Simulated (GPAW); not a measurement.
Set up this calculation in GPAW 26.7.0, as an ASE script.

```yaml
Task: relaxation of cell and atoms
Functional: LDA
Potentials_or_basis: the program's PAW data sets (release 1.2.1) made for this functional
Cutoff: 600 eV
Basis: pw
k_mesh: 8 × 8 × 8
Occupations: fermi-dirac, width 0.05 eV
Spin: no spin polarisation
Maxiter: 150
Optimizer: BFGS
Fmax: 0.02 eV/Å
Max_steps: 60
Convergence: density=1e-05 forces=0.0001
```

The structure of AlCl lies in POSCAR:

```
AlCl
1.0
    0.0000000000      2.8486347600      2.8486347600
    2.8486347600      0.0000000000      2.8486347600
    2.8486347600      2.8486347600      0.0000000000
Al Cl
1 1
Direct
    0.5000000000      0.5000000000      0.5000000000
    0.0000000000      0.0000000000      0.0000000000
```

The cell was built by a generator and needn't be a form met in nature.

These files were run (other wordings do the same):

run.py

```python
from ase.filters import FrechetCellFilter
from ase.io import read, write
from ase.optimize import BFGS
from gpaw import GPAW, PW

atoms = read('POSCAR')

calc = GPAW(mode=PW(600),
            xc='LDA',
            kpts={'size': (8, 8, 8), 'gamma': True},
            occupations={'name': 'fermi-dirac', 'width': 0.05},
            nbands=13,
            convergence={'density': 1e-05, 'forces': 0.0001},
            maxiter=150,
            txt='gpaw.txt')
atoms.calc = calc
opt = BFGS(FrechetCellFilter(atoms), trajectory='relax.traj', logfile='-')
done = opt.run(fmax=0.02, steps=60)
calc.write('gs.gpw')
write('result.traj', atoms)
print('Converged:', done)
print('Cell:', atoms.cell.cellpar().round(4))
print('Volume:', round(atoms.get_volume(), 4))
print(atoms.get_scaled_positions().round(5))
```

Potentials or basis: the program's PAW data sets (release 1.2.1) made for this functional, pw.

Launch:

```bash
$ OMP_NUM_THREADS=1 python run.py
```

Results of the run:

```
Relaxed volume                         : 24.78 Å³/atom
Relaxed cell                           : a = 4.123 Å, b = 4.123 Å, c = 4.123 Å, α = 60.00°, β = 60.00°, γ = 60.00°
Space group after relaxing (to 0.05 Å) : Fm-3m (No. 225)
Energy gained by relaxing              : 12.4 meV/atom
Ionic steps                            : 3
Pressure after relaxing                : 0.1 GPa
Band gap on the k mesh                 : 0.20 eV, direct
```

Caveat: the real-space grid changes only in steps as the cell moves.

It took 37 s on 1 thread of Arm Neoverse V1, on a shared host, peak memory 0.17 GiB.
